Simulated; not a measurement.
# LaP (rocksalt): a single-point run

Wanted: a converged single-point run for LaP (rocksalt), and a check of what comes out. The structure is shown as the input types it.

Computed with an electronic-structure code (DFT r2SCAN, scalar-relativistic, plane waves, PAW, unless a step's input says otherwise).

3 further runs of the same task are left out: 2 that didn't finish, 1 set aside as unsound or not needed.

## 1. The structure to begin with

It takes space group Fm-3m (No. 225, cubic). Conventional cell: a = 6.072 Å, b = 6.072 Å, c = 6.072 Å, α = 90.00°, β = 90.00°, γ = 90.00°. La (site symmetry m-3m) has 6 P at 3.04 Å as nearest neighbours. Around P (site symmetry m-3m) lie 6 La at 3.04 Å.

As a file:

```
CELL_PARAMETERS angstrom
0.00000 3.03592 3.03592
3.03592 0.00000 3.03592
3.03592 3.03592 0.00000
ATOMIC_POSITIONS crystal
La 0.50000 0.50000 0.50000
P 0.00000 0.00000 0.00000
```

## 2. The run

input.yaml

```yaml
crystal:
  lattice:
    - [0.0, 3.0359191912, 3.0359191912]
    - [3.0359191912, 0.0, 3.0359191912]
    - [3.0359191912, 3.0359191912, 0.0]
  atoms:
    - { symbol: La, position: [0.5, 0.5, 0.5] }
    - { symbol: P, position: [0.0, 0.0, 0.0] }
basis:
  ecutwfc: 500
  ecutrho_ratio: 1
kpoints:
  mp_grid: { grid: [10, 10, 10] }
hamiltonian:
  xc: r2scan
scf:
  occupations: { method: gaussian, width: 0.05 }
  max_iter: 50
output:
  forces: true
  stress: true
```

Launch:

```bash
$ dft run input.yaml --threads 2 --pin off --max-ram 3072MiB --backend cpu --events-out ev --progress --plain --runs-dir out
```

Q: Will this input give a usable result? If not, why, and what should change?

The program finished normally, with warnings (cutoff below recommended). Its log warns: «basis.ecutrho_ratio = 1 (ecutrho = 500 eV) is below the records' recommended 2000 eV»

The suspect setting: basis.ecutrho_ratio is 1. The density grid can't hold the products of the orbitals.

To check: set basis.ecutrho_ratio to 4.

Run times: of two timed runs behind this (inputs of 2 atoms), the shorter took 0.89 s of wall time and the longer 0.96 s, on 2 threads of AMD EPYC 9R45 (Zen 5). Among them: r2SCAN single point, 0.96 s. The hosts were shared, and the program was a development build.
